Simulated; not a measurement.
**SnF4 (I4/mmm): a single-point run**

Wanted: a converged single-point run for SnF4 (I4/mmm), and a check of what comes out. The structure is shown as the input types it.

Program: an electronic-structure code. Level of theory: DFT PBE, scalar-relativistic, plane waves, PAW. These are calculated values, not measurements.

1 further run of the same task is left out (it didn't finish).

### Step 1. The structure to begin with

Symmetry: I4/mmm, No. 139, tetragonal system. The conventional cell has a = 7.863 Å, b = 7.863 Å, c = 16.555 Å, α = 90.00°, β = 90.00°, γ = 90.00°. Sn (site symmetry 4/mmm) has 6 F at 3.59 to 3.93 Å as nearest neighbours. F (site symmetry mmm) has 2 Sn at 3.93 Å as nearest neighbours. F (site symmetry 4mm) is surrounded by 1 Sn at 3.59 Å.

Coordinates:

```cif
data_structure
_symmetry_space_group_name_H-M 'I4/mmm'
_symmetry_Int_Tables_number 139
_cell_length_a 7.8629
_cell_length_b 7.8629
_cell_length_c 16.5552
_cell_angle_alpha 90.000
_cell_angle_beta 90.000
_cell_angle_gamma 90.000
_cell_volume 1023.52
loop_
_atom_site_label
_atom_site_type_symbol
_atom_site_symmetry_multiplicity
_atom_site_Wyckoff_symbol
_atom_site_fract_x
_atom_site_fract_y
_atom_site_fract_z
_atom_site_occupancy
Sn1 Sn 2 a 0.00000 0.00000 0.00000 1
F1 F 4 c 0.00000 0.50000 0.00000 1
F2 F 4 e 0.00000 0.00000 0.21674 1
```

### Step 2. The run

The input, input.yaml:

```yaml
crystal:
  lattice:
    - [-3.93143745, 3.93143745, 8.27761588]
    - [3.93143745, -3.93143745, 8.27761588]
    - [3.93143745, 3.93143745, -8.27761588]
  atoms:
    - { symbol: Sn, position: [0.0, 0.0, 0.0] }
    - { symbol: F, position: [0.5, 0.0, 0.5] }
    - { symbol: F, position: [0.0, 0.5, 0.5] }
    - { symbol: F, position: [0.2167419596, 0.2167419596, 0.0] }
    - { symbol: F, position: [0.7832580404, 0.7832580404, 0.0] }
basis:
  ecutwfc: 420
  ecutrho_ratio: 4
kpoints:
  mp_grid: { grid: [10, 10, 10] }
hamiltonian:
  xc: pbe
scf:
  occupations: { method: gaussian, width: 0.05 }
  max_iter: 75
output:
  forces: true
  stress: true
```

Started as:

```console
$ dft run input.yaml --threads 4 --pin off --max-ram 7168MiB --backend cpu --events-out ev --progress --plain --runs-dir out
```

**Question.** How will this run end, and is anything wrong with its input?

The program finished normally. That alone doesn't make the input a sound one.

A unit slip: numbers in bohr are taken as ångström. The shortest distance in the input is 3.59 Å, between atoms 1 (Sn) and 5 (F).

Fix: divide the lengths by 1.8897.

Timing: of two timed runs behind this (inputs of 5 atoms), the shorter took 14 s of wall time and the longer 21 s, on 4 threads of Intel Xeon 6975P-C (Granite Rapids). Of these: PBE single point, 14 s. The hosts were shared, so the times are rough. The program was a development build.
